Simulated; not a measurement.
**Li3ZrO: a bulk modulus from differences**

The structure comes from a proposed guess, relaxed at this level; another structure or a mixture of phases may lie lower.

Method: DFT PBE, scalar-relativistic, plane waves, PAW. The final run on the 10-atom cell used 420 eV, a Γ-centred 12×12×2 mesh, 0.10 eV smearing and no spin polarisation.

```cif
data_structure
_symmetry_space_group_name_H-M 'P-3m1'
_symmetry_Int_Tables_number 164
_cell_length_a 3.1701
_cell_length_b 3.1701
_cell_length_c 20.3478
_cell_angle_alpha 90.000
_cell_angle_beta 90.000
_cell_angle_gamma 120.000
_cell_volume 177.09
loop_
_atom_site_label
_atom_site_type_symbol
_atom_site_symmetry_multiplicity
_atom_site_Wyckoff_symbol
_atom_site_fract_x
_atom_site_fract_y
_atom_site_fract_z
_atom_site_occupancy
Li1 Li 2 d 0.66667 0.33333 0.17734 1
Li2 Li 2 d 0.33333 0.66667 0.32107 1
Li3 Li 2 d 0.66667 0.33333 0.44065 1
Zr1 Zr 2 d 0.33333 0.66667 0.06176 1
O1 O 2 c 0.00000 0.00000 0.12985 1
```

The cell was set to several volumes, with shape and atoms relaxed at each where symmetry leaves them free. Pressure is positive in compression, and energies count from the lowest row. No row has a gap on its mesh.

| row | V (Å³/atom) | P (GPa) | ΔE (meV/atom) |
| --- | --- | --- | --- |
| 1 | 15.584 | 4.32 | 25.7 |
| 2 | 16.115 | ? | ? |
| 3 | 16.647 | 1.84 | 5.6 |
| 4 | 17.178 | 0.85 | 1.3 |
| 5 | 17.709 | 0.01 | 0.0 |
| 6 | 18.241 | -0.70 | 1.1 |
| 7 | 18.772 | -1.29 | 4.4 |
| 8 | 19.480 | -1.91 | 11.4 |

**Question.** Find B = −V·ΔP/ΔV from rows 4 and 6 and from rows 1 and 3, and from the two its slope B′ and its value B0 at zero pressure.

**Answer.** Rows 4 and 6 give −(17.178 + 18.241)/2 × (-0.70 − (0.85))/(18.241 − 17.178) = 25.8 GPa at a mean pressure of 0.08 GPa. Rows 1 and 3 give −(15.584 + 16.647)/2 × (1.84 − (4.32))/(16.647 − 15.584) = 37.6 GPa at a mean pressure of 3.08 GPa. So B′ = (37.6 − 25.8)/(3.08 − (0.08)) = 3.93 and B0 = 25.8 − 3.93 × (0.08) = 25.5 GPa. A third-order Birch–Murnaghan fit to all the energies gives B0 = 25.1 GPa and B′ = 4.8.

**Question.** Estimate the pressure and energy of row 2.

**Answer.** From row 5, V0 = 17.709 × (1 + (0.01)/25.5) = 17.716 Å³/atom. Murnaghan's form P = (B0/B′)·[(V0/V)^B′ − 1] gives (25.5/3.93) × [(17.716/16.115)^3.93 − 1] = 2.93 GPa; the computed pressure is 3.00 GPa, so the estimate is off by -0.07 GPa. The work of compression from row 3, with the mean of the two pressures, gives ΔE = 5.6 + (2.93 + 1.84)/2 × (16.647 − 16.115)/160.2 × 1000 = 13.5 meV/atom (1 eV/Å³ = 160.2 GPa); the computed value is 13.6 meV/atom.

All volumes keep the k mesh of the relaxed cell. A later test with randomly moved atoms came back to the same energy, though modes that don't fit the test's cell weren't probed.

Wall time of the runs with 10 atoms in the input, where recorded: PBE fixed-volume relaxation (7 runs), 2.7 to 4.5 min each; PBE cell relaxation (2 runs), 3.2 to 5.2 min each. They ran on one thread of Intel Xeon at 2.5 GHz (Skylake/Cascade Lake). Launch command: `dft run input.yaml --threads 1 --pin off --max-ram 2560MiB --backend cpu --events-out ev --progress --plain --runs-dir out`. Each time covers all that its run computed. The hosts were shared, and the program was a development build.
